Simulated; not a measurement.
Charge transition levels of Ni started on a Zn site in zincblende ZnS

Supercell of 64 atoms (a = 10.713 Å, b = 10.713 Å, c = 10.713 Å, α = 90.00°, β = 90.00°, γ = 90.00°), the single k point (¼, ¼, ¼) without its symmetry partners, the program with PAW and plane waves, without spin–orbit coupling. Each charge state was relaxed with PBEsol; where several starts ran, each row takes the lowest. The valence top and gap of the host come from its small cell on a dense mesh, with the band extrema sought between the mesh points, lined up by the mean potential. Energies hold the monopole and alignment terms (assumed dielectric constant 8.3) and put the Fermi level at the host's valence top.

PBEsol (host gap 2.09 eV):

| charge | energy less that of q = +1 (eV) | moment (μB) | nearest atoms to the placed atom or the middle of the vacant sites (Å) |
| --- | --- | --- | --- |
| +1* | 0.000 | 3.0 | S 2.22, S 2.22, S 2.22, S 2.22 |
| 0 | 0.092 | 2.0 | S 2.24, S 2.24, S 2.24, S 2.25 |
| −1 | 1.375 | 1.0 | S 2.22, S 2.25, S 2.25, S 2.25 |

Where do the PBEsol transition levels lie? A level (q/q′) is [E(q′) − E(q)]/(q − q′).

Among the charges computed, from the valence top: (+1/0) at 0.09 eV (with a starred state); (0/−1) at 1.28 eV.

* the charge sits partly or wholly in a band of the host, so this cell can't place a level with this state, and a match or miss with it says little.

A level within a few tenths of an eV of an edge may be shallow, or near the edge only because that functional's gap is too small. A cell of this size at one k point can't place a shallow carrier.

By PBEsol the host's top filled band at this k point lies 0.16 eV below the valence top and its lowest empty band 0.83 eV above the conduction edge. A charge in those bands shifts the levels by as much, and the point-charge term doesn't apply to it.

The (0/−1) level at 1.28 eV lies somewhat above the middle of the PBEsol gap and marks substitutional Ni as a deep acceptor. Among the charges computed, the neutral centre gives way to the negative one once the Fermi level rises past it, so Ni should trap electrons in n-type material. The moments of 2.0 and 1.0 μB fit high-spin d⁸ Ni²⁺ and d⁹ Ni⁺: the added electron pairs with one in the t₂ shell, which is antibonding towards S 3p. The Ni–S distances nevertheless barely change, which suggests that covalent mixing and ligand screening spread much of the added charge over the sulfur neighbours. For the positive state, a moment of 3.0 μB would suit d⁷ Ni³⁺ but also a valence-band hole aligned with the Ni spin, so it doesn't establish a donor level. The gap is far below that known for ZnS, as expected of a semilocal functional, so the acceptor's depth in eV shouldn't be carried over directly to experiment. Whether Ni can bind a second electron remains open.

Wall-clock times, where recorded: PBEsol single point (5 runs), 0.9 to 13 s each on 2 to 8 threads, plus one NVIDIA GB300 GPU for 3 of the runs; PBEsol relaxation (3 runs, 64 atoms), 7.8 to 24 s each on one NVIDIA GB200 or GB300 GPU, with 8 threads. They ran on 2 to 8 threads of Arm Neoverse V2 (where recorded), plus one NVIDIA GB200 or GB300 GPU for 6 of the runs. Launch command of the longest: `dft run in.yaml --threads 8 --pin off --max-ram 118750MiB --runs-dir r --events-out ev --progress --plain --backend cuda --devices 0,`. This isn't a like-for-like benchmark. Some machines were shared, so the times are rough. The program was a development build.
